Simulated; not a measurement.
ZrO: convergence with smearing width

Input of the first run (smearing width 0.3 eV); the others differ in this setting and in those tied to it:

Contents of input.yaml:

```yaml
crystal:
  lattice:
    - [1.82663986, -2.91884927, 0.0]
    - [1.82663986, 2.91884927, 0.0]
    - [0.0, 0.0, 2.61993837]
  atoms:
    - { symbol: Zr, position: [0.0, 0.0, 0.0] }
    - { symbol: O, position: [0.5, 0.5, 0.0] }
hamiltonian:
  xc: r2scan
  pseudopotentials: { kind: paw_fr }
magnetization:
  noncollinear: true
  spin_orbit: true
kpoints:
  mp_grid: { grid: [7, 7, 8] }
scf:
  occupations: { method: gaussian, width: 0.3 }
output:
  forces: true
  stress: true
  eigenvalues: true
```

Potentials or basis: built-in PAW.

Launch:

```sh
$ dft run input.yaml --threads 2 --pin off --max-ram 5632MiB --backend cpu --events-out ev --progress --plain --runs-dir out
```

The cell was built by a generator and needn't be a form met in nature.

Hardware: 2 threads of Arm Neoverse V2, with other jobs on the host.

Task: The values tried are 0.3 eV, 0.2 eV, 0.15 eV, 0.1 eV, 0.05 eV, 0.025 eV, 0.01 eV, 0.005 eV, loosest first. From which on does the pressure stay within 0.1 GPa of the tightest run that finished?

Result: From 0.05 eV on.

| smearing width | energy less the tightest run, at zero smearing (meV/atom) | pressure (GPa) | SCF cycles | CPU time (s) | peak memory (GiB) |
| --- | --- | --- | --- | --- | --- |
| 0.3 eV | 0.27 | 62.86 | 9 | 19 | 0.54 |
| 0.2 eV | 0.22 | 62.76 | 9 | 19 | 0.54 |
| 0.15 eV | 0.07 | 62.71 | 9 | 19 | 0.54 |
| 0.1 eV | -0.04 | 62.65 | 9 | 19 | 0.54 |
| 0.05 eV | 0.03 | 62.60 | 9 | 20 | 0.54 |
| 0.025 eV | 0.03 | 62.55 | 9 | 18 | 0.54 |
| 0.01 eV | 0.00 | 62.51 | 9 | 18 | 0.54 |
| 0.005 eV | 0.00 | 62.50 | 9 | 18 | 0.54 |

Against the tightest run, the energy stays within 1 meV/atom from 0.3 eV on. Narrower smearing needs a denser k mesh, so at a fixed mesh the narrowest width isn't the most accurate. The tightest run that finished is the yardstick and may itself not be fully converged.

Caveat, for the tightest run too: the pressure on the cell as given is tens of GPa; the PAW data sets come from PBE, with cores solved anew for the run's functional, which leaves a small shift of forces and pressure.
